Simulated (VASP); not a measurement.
# SnS2 (R3m) in VASP: settings compared

Aim: see how the results for SnS2 move with the level of theory and the settings. Levels: PBE, r2SCAN. Tasks: single point.

All numbers are computed with VASP 6.6.1; they aren't measurements. Logs are shortened: lines on timing, memory, paths and dates and some standing lists are left out, and cuts for length are marked.

## (1) The cell of the first run

It takes space group R3m (No. 160, trigonal). Conventional cell: a = 3.709 Å, b = 3.709 Å, c = 18.904 Å, α = 90.00°, β = 90.00°, γ = 120.00°. Sn (site symmetry 3m) is surrounded by 6 S at 2.67 Å. S (site symmetry 3m) is surrounded by 3 Sn at 2.67 Å. Around S (site symmetry 3m) lie 3 Sn at 2.67 Å.

The cell was built by a generator and needn't be a form met in nature.

## (2) Single point, PBE (hydrostatic strain +3.6%)

File INCAR:

```
ALGO = Fast
EDIFF = 1E-6
ENCUT = 520
GGA = PE
ISIF = 2
ISMEAR = -1
LASPH = T
LCHARG = F
LREAL = F
LWAVE = F
NBANDS = 20
NELM = 100
PREC = Accurate
SIGMA = 0.02
```

File KPOINTS:

```
k-points
0
Gamma
  8 8 8
```

File POSCAR:

```
SnS2
1.0
    1.8543228096      1.0705937733      6.3012793273
   -1.8543228096      1.0705937733      6.3012793273
    0.0000000000     -2.1411875466      6.3012793273
Sn S
1 2
Direct
    0.0000022510      0.0000022510      0.0000022510
    0.4177580772      0.4177580772      0.4177580772
    0.2489063385      0.2489063385      0.2489063385
```

Potentials or basis: VASP PAW PBE potentials, release 64 (Sn_d, S).

Started as:

```bash
cat potpaw_PBE.64/Sn_d/POTCAR potpaw_PBE.64/S/POTCAR > POTCAR
mpirun -np 1 vasp_std > vasp.out
```

OUTCAR:

```text
EDIFF = 1E-6
   ENCUT = 520
   GGA = PE
   ISIF = 2
   ISMEAR = -1
   LASPH = T
   LREAL = F
   NELM = 100
   PREC = Accurate

 ion  position               nearest neighbor table
   1  0.000  0.000  0.000-   2 2.67   2 2.67   2 2.67   3 2.67   3 2.67   3 2.67
   2  0.418  0.418  0.418-   1 2.67   1 2.67   1 2.67
   3  0.249  0.249  0.249-   1 2.67   1 2.67   1 2.67

  LATTYP: Found a trigonal (rhomboedric) cell.
 ALAT       =     6.6551337530
 COS(alpha) =     0.8447301619

  Lattice vectors:

 A1 = (   1.8543228096,   1.0705937733,   6.3012793273)
 A2 = (  -1.8543228096,   1.0705937733,   6.3012793273)
 A3 = (   0.0000000000,  -2.1411875466,   6.3012793273)

Analysis of symmetry for initial positions (statically):
=====================================================================
 Subroutine PRICEL returns:
 Original cell was already a primitive cell.

 Routine SETGRP: Setting up the symmetry group for a
 trigonal (rhombohedral) supercell.

 Subroutine GETGRP returns: Found  6 space group operations
 (whereof  6 operations were pure point group operations)
 out of a pool of 12 trial point group operations.

The static configuration has the point symmetry C_3v.

Analysis of symmetry for dynamics (positions and initial velocities):
=====================================================================
 Subroutine PRICEL returns:
 Original cell was already a primitive cell.

 Routine SETGRP: Setting up the symmetry group for a
 trigonal (rhombohedral) supercell.

 Subroutine GETGRP returns: Found  6 space group operations
 (whereof  6 operations were pure point group operations)
 out of a pool of 12 trial point group operations.

The dynamic configuration has the point symmetry C_3v.

 Subroutine INISYM returns: Found  6 space group operations
 (whereof  6 operations are pure point group operations),
 and found     1 'primitive' translations

----------------------------------------------------------------------------------------

                                     Primitive cell

  volume of cell :      75.0568

  direct lattice vectors                    reciprocal lattice vectors
     1.854322810  1.070593773  6.301279327     0.269640214  0.155676850  0.052899311
    -1.854322810  1.070593773  6.301279327    -0.269640214  0.155676850  0.052899311
     0.000000000 -2.141187547  6.301279327     0.000000000 -0.311353701  0.052899311

  length of vectors
     6.655133753  6.655133753  6.655133753     0.315815554  0.315815554  0.315815554

  position of ions in fractional coordinates (direct lattice)
     0.000002251  0.000002251  0.000002251
     0.417758077  0.417758077  0.417758077
     0.248906338  0.248906338  0.248906338

  ion indices of the primitive-cell ions
   primitive index   ion index
                 1           1
                 2           2
                 3           3

----------------------------------------------------------------------------------------

 KPOINTS: k-points

Automatic generation of k-mesh.
 Grid dimensions read from file:
 generate k-points for:    8    8    8

 Generating k-lattice:

  Cartesian coordinates                     Fractional coordinates (reciprocal lattice)
     0.033705027  0.019459606  0.006612414     0.125000000 -0.000000000  0.000000000
    -0.033705027  0.019459606  0.006612414    -0.000000000  0.125000000  0.000000000
     0.000000000 -0.038919213  0.006612414     0.000000000  0.000000000  0.125000000

  Length of vectors
     0.039476944  0.039476944  0.039476944

  Shift w.r.t. Gamma in fractional coordinates (k-lattice)
     0.000000000  0.000000000  0.000000000

 Subroutine IBZKPT returns following result:
 ===========================================

 Found     65 irreducible k-points:

 Following reciprocal coordinates:
            Coordinates               Weight
  0.000000  0.000000  0.000000      1.000000
  0.125000  0.000000  0.000000      6.000000
  0.250000  0.000000  0.000000      6.000000
  0.375000  0.000000  0.000000      6.000000
  0.500000  0.000000  0.000000      3.000000
  0.125000  0.125000  0.000000      6.000000
[... 16 lines left out ...]
  0.250000  0.125000  0.125000      6.000000
  0.375000  0.125000  0.125000      6.000000
 [... further k-points ...]
   k-points           NKPTS =     65   k-points in BZ     NKDIM =     65   number of bands    NBANDS=     20
   number of dos      NEDOS =    301   number of ions     NIONS =      3
   total plane-waves  NPLWV = 125000
   dimension x,y,z NGX =    50 NGY =   50 NGZ =   50
   dimension x,y,z NGXF=   100 NGYF=  100 NGZF=  100
   ions per type =               1   2
   NGX,Y,Z   is equivalent  to a cutoff of  12.49, 12.49, 12.49 a.u.
   NGXF,Y,Z  is equivalent  to a cutoff of  24.98, 24.98, 24.98 a.u.
 SYSTEM =  unknown system
   PREC   = accura    normal or accurate (medium, high low for compatibility)
   ISTART =      0    job   : 0-new  1-cont  2-samecut
   ICHARG =      2    charge: 1-file 2-atom 10-const
   ISPIN  =      1    spin polarized calculation?
   LNONCOLLINEAR =      F non collinear calculations
   LSORBIT =      F    spin-orbit coupling
   LASPH  =      T    aspherical Exc in radial PAW
   ENCUT  =  520.0 eV  38.22 Ry    6.18 a.u.  12.37 12.37 12.37*2*pi/ulx,y,z
   NELM   =    100;   NELMIN=  2; NELMDL= -5     # of ELM steps
   EDIFF  = 0.1E-05   stopping-criterion for ELM
   LREAL  =      F    real-space projection
   EDIFFG = 0.1E-04   stopping-criterion for IOM
   NSW    =      0    number of steps for IOM
   IBRION =     -1    ionic relax: 0-MD 1-quasi-New 2-CG
   NFREE  =      0    steps in history (QN), initial steepest desc. (CG)
   ISIF   =      2    stress and relaxation
   ISYM   =      2    0-nonsym 1-usesym 2-fastsym
   POTIM  = 0.5000    time-step for ionic-motion
   TEBEG  =    0.0;   TEEND  =   0.0 temperature during run
   PSTRESS=    0.0 pullay stress
   NELECT =      26.0000    total number of electrons
   NUPDOWN=      -1.0000    fix difference up-down
   EMIN   =  10.00;   EMAX   =-10.00  energy-range for DOS
   EFERMI =   0.00;   METHOD = LEGACY
   ISMEAR =    -1;   SIGMA  =   0.02  broadening in eV -4-tet -1-fermi 0-gaus
   EFERMI_NEDOS =   21; number of points for ismear=-14 and -15
   IALGO  =     68    algorithm
   IMIX   =      4    mixing-type and parameters
     AMIX     =   0.40;   BMIX     =  1.00
     AMIX_MAG =   1.60;   BMIX_MAG =  1.00
  volume/ion in A,a.u.               =      25.02       168.84
  Fermi-wavevector in a.u.,A,eV,Ry     =   1.149748  2.172708 17.985815  1.321920
  Thomas-Fermi vector in A             =   2.286416
   LORBIT       =      0    0 simple, 1 ext, 2 COOP (PROOUT), +10 PAW based schemes
   GGA     = PE    functional components
   LHFCALC =     F    Hartree Fock is set to
   AEXX    =    0.0000 exact exchange contribution
   IVDW    =     0    specifies the selected vdW correction
   LEPSILON=     F    determine dielectric tensor
   LRPA    =     F    only Hartree local field effects (RPA)
 non-spin polarized calculation
 RMM-DIIS sequential band-by-band and
  energy-cutoff  :      520.00
  volume of cell :       75.06
 maximum number of plane-waves:      2044
 NGX is ok and might be reduce to    50
   NGX = 25   NGY = 25   NGZ = 25

 number of electron      26.0000005 magnetization

 Free energy of the ion-electron system (eV)
  ---------------------------------------------------
  ext. energy  EPLUGINS =         0.00000000
  ---------------------------------------------------
  free energy    TOTEN  =       -12.32222292 eV

  energy without entropy =      -12.32219258  energy(sigma->0) =      -12.32220775

 E-fermi :   4.2909     XC(G=0):  -9.1730

 val. band max:        4.1666118202   @ k =  -0.2500   0.1250   0.0000
 cond. band min:       4.3591048055   @ k =   0.0000   0.0000   0.0000
 fundamental gap:      0.1924929853
 Fermi energy:         4.2909227411

 k-point     1 :       0.0000    0.0000    0.0000
  band No.  band energies     occupation
      1     -17.4126      2.00000
      2     -17.4126      2.00000
      3     -17.3354      2.00000
      4     -17.3234      2.00000
      5     -17.3234      2.00000
      6      -9.5314      2.00000
[... 12 lines left out ...]
     19      13.4548      0.00000
     20      13.6076      0.00000

 k-point     2 :       0.1250    0.0000    0.0000
  band No.  band energies     occupation
      1     -17.4155      2.00000
      2     -17.4033      2.00000
      3     -17.3314      2.00000
      4     -17.3299      2.00000
      5     -17.3248      2.00000
      6      -9.3741      2.00000
[... 12 lines left out ...]
     19      12.3374      0.00000
     20      13.1196      0.00000

 k-point     3 :       0.2500    0.0000    0.0000
  band No.  band energies     occupation
      1     -17.4234      2.00000
      2     -17.3809      2.00000
      3     -17.3508      2.00000
      4     -17.3284      2.00000
      5     -17.3157      2.00000
      6      -8.9388      2.00000
[... 12 lines left out ...]
     19      12.8171      0.00000
     20      12.9938      0.00000

 k-point     4 :       0.3750    0.0000    0.0000
  band No.  band energies     occupation
      1     -17.4322      2.00000
      2     -17.3698      2.00000
      3     -17.3583      2.00000
      4     -17.3320      2.00000
      5     -17.3010      2.00000
      6      -8.3805      2.00000
[... 12 lines left out ...]
     19      13.0734      0.00000
     20      13.9877      0.00000

 k-point     5 :       0.5000    0.0000    0.0000
  band No.  band energies     occupation
      1     -17.4360      2.00000
      2     -17.3776      2.00000
      3     -17.3489      2.00000
      4     -17.3335      2.00000
      5     -17.2948      2.00000
      6      -8.0858      2.00000
[... 12 lines left out ...]
     19      13.5866      0.00000
     20      14.0871      0.00000
[... 353 lines left out ...]
      6      -8.0238      2.00000
[... 12 lines left out ...]
     19      12.3688      0.00000
     20      15.1220      0.00000

 k-point    22 :       0.1250    0.1250    0.1250
  band No.  band energies     occupation
      1     -17.4126      2.00000
      2     -17.4126      2.00000
      3     -17.3354      2.00000
      4     -17.3233      2.00000
      5     -17.3233      2.00000
      6      -9.5145      2.00000
[... 12 lines left out ...]
     19      13.5476      0.00000
     20      13.6816      0.00000

 k-point    23 :       0.2500    0.1250    0.1250
  band No.  band energies     occupation
      1     -17.4155      2.00000
      2     -17.4033      2.00000
      3     -17.3314      2.00000
      4     -17.3299      2.00000
      5     -17.3248      2.00000
      6      -9.3473      2.00000
[... 12 lines left out ...]
     19      12.2654      0.00000
     20      13.0776      0.00000

 k-point    24 :       0.3750    0.1250    0.1250
  band No.  band energies     occupation
      1     -17.4234      2.00000
      2     -17.3809      2.00000
      3     -17.3508      2.00000
      4     -17.3284      2.00000
      5     -17.3157      2.00000
      6      -8.9060      2.00000
[... 12 lines left out ...]
     19      12.5978      0.00000
     20      13.0344      0.00000

 [... further k-points ...]
[... 5 lines left out ...]
  --------------------------------------------------------------------------------------
  -------------------------------------------------------------------------------------
  Total       -1.6197423     -1.6197423      0.5577727      0.0000000      0.0000000      0.0000000
  in kB      -34.5753408    -34.5753408     11.9063272      0.0000000      0.0000000      0.0000000
  external PRESSURE =     -19.0814515 kB  Pullay stress =       0.0000000 kB

 VOLUME and BASIS-vectors are now :
 -----------------------------------------------------------------------------
  energy-cutoff  :      520.00
  volume of cell :       75.06
      direct lattice vectors                 reciprocal lattice vectors
     1.854322810  1.070593773  6.301279327     0.269640214  0.155676850  0.052899311
    -1.854322810  1.070593773  6.301279327    -0.269640214  0.155676850  0.052899311
     0.000000000 -2.141187547  6.301279327     0.000000000 -0.311353701  0.052899311

 POSITION                                       TOTAL-FORCE (eV/Angst)
 -----------------------------------------------------------------------------------
      0.00000      0.00000      0.00004         0.000000     -0.000000     -0.000173
      0.00000      0.00000      7.89723         0.000000      0.000000      0.165129
      0.00000      0.00000      4.70529         0.000000     -0.000000     -0.164956
 -----------------------------------------------------------------------------------
    total drift:                               -0.000000     -0.000000      0.000203

  FREE ENERGIE OF THE ION-ELECTRON SYSTEM (eV)
  ---------------------------------------------------
  free  energy   TOTEN  =       -12.3222229217 eV

  energy  without entropy=      -12.3221925809  energy(sigma->0) =      -12.32220775
```

Run time: 8.2 min. Hardware: 1 thread of Intel Xeon Platinum 8375C at 2.90GHz (Ice Lake), shared host; peak memory 0.39 GiB.

Results:

```
Free energy            : -12.3222 eV
Pressure               : -1.9 GPa
Largest force          : 0.165 eV/Å
Band gap on the k mesh : 0.19 eV, indirect (least direct gap 0.57 eV)
```

Forces in eV/Å, atoms in the order of the input:
```
Sn   0.000  0.000  0.000
S    0.000  0.000  0.165
S    0.000  0.000 -0.165
```

Stress tensor (GPa, compression positive):
```
-3.46  0.00  0.00
 0.00 -3.46  0.00
 0.00  0.00  1.19
```

Caveat: spin-orbit coupling is left out, which moves the levels of the heavy elements. A k mesh can miss the band edges.

[end of part 1 of 2]
